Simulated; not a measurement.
PdAu:

```
Pd Au
1.0
     0.00000    2.43460    2.43460
     2.43460    0.00000    2.43460
     2.43460    2.43460    0.00000
Pd Au
1 1
Direct
  0.00000 0.00000 0.00000
  0.50000 0.50000 0.50000
```

The cell was built by a generator and needn't be a form met in nature.

* Program: an electronic-structure code
* Task: relaxation of cell and atoms
* Functional: HSE06
* Potentials or basis: built-in PAW
* Cutoff: 420 eV (not typed: the program's choice for these potentials)
* k mesh: 5 × 5 × 5
* Occupations: fermi-dirac, width 0.05 eV
* Spin: no spin polarisation

At the start: volume 14.43 Å³/atom.

How do energy, volume and symmetry change on relaxing?

It ends after 8 steps and the volume is 18.91 Å³/atom (+31.0 %); space group Fm-3m (No. 225, to 0.05 Å).

Step by step:
```
step  energy change (eV)  largest force (eV/Å)  volume (Å³)
   1              0.0000                0.0000        28.86
   2             -1.1543                0.0000        33.29
   3             -1.3733                0.0000        35.85
   4             -1.4084                0.0000        37.26
   5             -1.4098                0.0000        37.68
   6             -1.4224                0.0000        37.68
   7             -1.4224                0.0000        37.82
   8             -1.4227                0.0000        37.82
```

Final structure:
```
Pd Au
1.0
     0.00000    2.66407    2.66407
     2.66407    0.00000    2.66407
     2.66407    2.66407    0.00000
Pd Au
1 1
Direct
  0.00000 0.00000 0.00000
  0.50000 0.50000 0.50000
```

Caveat: the k mesh is coarse (spacing up to 0.45 Å⁻¹), so the values aren't converged, least of all with exact exchange; the volume moved by over 15 %; the plane-wave basis is chosen anew once the cell has moved, so the energies of steps on either side of that aren't comparable; the PAW data sets come from PBE, with cores solved anew for the run's functional, which leaves a small shift of forces and pressure.

Timing: the HSE06 cell relaxation behind this (2 atoms in its input) took 91 s of wall time on one NVIDIA H100 GPU, with 2 threads of AMD EPYC 7R13 (Zen 3). The host was shared, and the program was a development build.
